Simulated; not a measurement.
Computed with DFT PBE, scalar-relativistic, plane waves, PAW. All cells share a 420 eV cutoff and Γ-centred k meshes spaced about 0.3 Å⁻¹ or finer (0.25 for metals, 2π included). No spin polarisation.

Temperature and zero-point effects are left out.

Two forms of Ge4BC3 were relaxed alike.

1. Space group P-43m (No. 215), cubic, a = 4.674 Å. Ge has 3 C at 2.02 Å and 1 B at 2.04 Å; around B lie 4 Ge at 2.04 Å; around C lie 4 Ge at 2.02 Å.

2. Space group P3m1 (No. 156), trigonal, a = 3.268 Å, c = 10.977 Å. Ge on its first site has 4 C at 1.99–2.00 Å; Ge on its second site has 4 C at 1.99–2.01 Å; Ge on its third site has 3 C at 2.01 Å and 1 B at 2.07 Å; B is surrounded by 4 Ge at 2.07–2.08 Å; C on its first site has 4 Ge at 1.99–2.01 Å; 3 more sites not described.

Task: Which would you expect to be lower, and how large is the difference?

Result: Cell 2 is lower, by 38 meV/atom. Cell 1 has space group P-43m (No. 215), 12.8 Å³/atom and no gap on its mesh; cell 2 has space group P3m1 (No. 156), 12.7 Å³/atom and no gap. The shortest distance is 2.02 Å (Ge–C) in cell 1 and 1.99 Å (Ge–C) in cell 2. Even the lower one lies +0.48 eV/atom against the reference forms of the elements (uncorrected), so neither is stable at this level. Both come from trial cells of a structure search, whose lowest cell (P6/mmm, 14.3 Å³/atom) lies 67 meV/atom below the lower of the two.

In P-43m, P3m1 an odd number of electrons in the primitive cell allows no gap without spin; a larger cell or a magnetic state could open one. With atoms moved at random, cell 2 came back. Cell 1 had no clear such test and can be a saddle point. Some structure types and database cells were kept out of the candidates from the start, so a known form may be missing.

Time and hardware: 3 of the runs behind this (PBE cell relaxation; inputs of 8 to 16 atoms) needed 62 s to 2.4 min of wall time each, on one thread of AMD EPYC 7R43 (Zen 3). Launch command: `dft run input.yaml --threads 1 --pin off --max-ram 2560MiB --backend cpu --events-out ev --progress --plain --runs-dir out`. The hosts were shared, so the times are rough. The program was a development build.
